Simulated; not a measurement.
Structure: LuAlP2 as one 4-atom ordering (P4/mmm) on the rocksalt lattice, at its r2SCAN minimum. Around Al lie 6 P at 2.66–2.72 Å; around P lie 4 Lu at 2.66 Å and 2 Al at 2.72 Å; around Lu lie 6 P at 2.66–2.72 Å; around P lie 4 Al at 2.66 Å and 2 Lu at 2.72 Å.

Space group P4/mmm (No. 123). a = 3.755 Å, b = 3.755 Å, c = 5.432 Å, α = 90.00°, β = 90.00°, γ = 90.00°

| atom | site | symmetry | x | y | z |
| --- | --- | --- | --- | --- | --- |
| Al | 1a | 4/mmm | 0.0000 | 0.0000 | 0.0000 |
| P | 1b | 4/mmm | 0.0000 | 0.0000 | 0.5000 |
| Lu | 1d | 4/mmm | 0.5000 | 0.5000 | 0.5000 |
| P | 1c | 4/mmm | 0.5000 | 0.5000 | 0.0000 |

The questions ask for values computed with a plane-wave code on this geometry. Simulation only: non-magnetic, and no claim that this is the phase found in nature.

Task: What gap does PBE give, and where are the band edges?

Result: With PBE the bands overlap by 1.64 eV (counted from 1, band 19 peaks at Γ and band 20 bottoms out at M–A (0.30 of the way from M)): no gap.

Task: Estimate the gap with PBE+SOC on 8×8×6.

Result: With PBE+SOC the bands overlap by 1.50 eV (counted from 1, band 38 peaks at Γ and band 39 bottoms out at M–A (0.30 of the way from M)): no gap.

Task: Estimate the gap with r2SCAN on 8×8×6.

Result: r2SCAN gives no gap: the lowest nominally empty band dips 1.55 eV below the top of the last filled one (its bottom at M–A (0.30 of the way from M), the top at Γ), so the cell is a metal or semimetal at this level.

Task: What do these levels agree on?

Result: No level opens a gap, but no hybrid is among them, and semilocal functionals can close a real gap.

Only the levels marked +SOC include spin-orbit coupling.

Where an edge lies off the special points, it is a point of the mesh or the k point where a search put PBE's edge or least direct gap, reused for the other functionals, whose own edges may lie a little apart; PBE's own value is read along its path and can be a few hundredths of an eV high.

Run times: 5 timed runs behind this (inputs of 4 atoms) took 6.9 to 41 s of wall time each (median 14 s), on 2 threads of Arm Neoverse V1. Of these: PBE band structure, 6.9 s; r2SCAN single point, 13 s; PBE relaxation, 14 s; r2SCAN relaxation, 17 s. Launch command: `dft run input.yaml --threads 2 --pin off --max-ram 2211MiB --backend cpu --events-out ev --progress --plain --runs-dir out`. The times give a sense of scale, and aren't a controlled comparison. The hosts were shared with other jobs. The program was a development build.
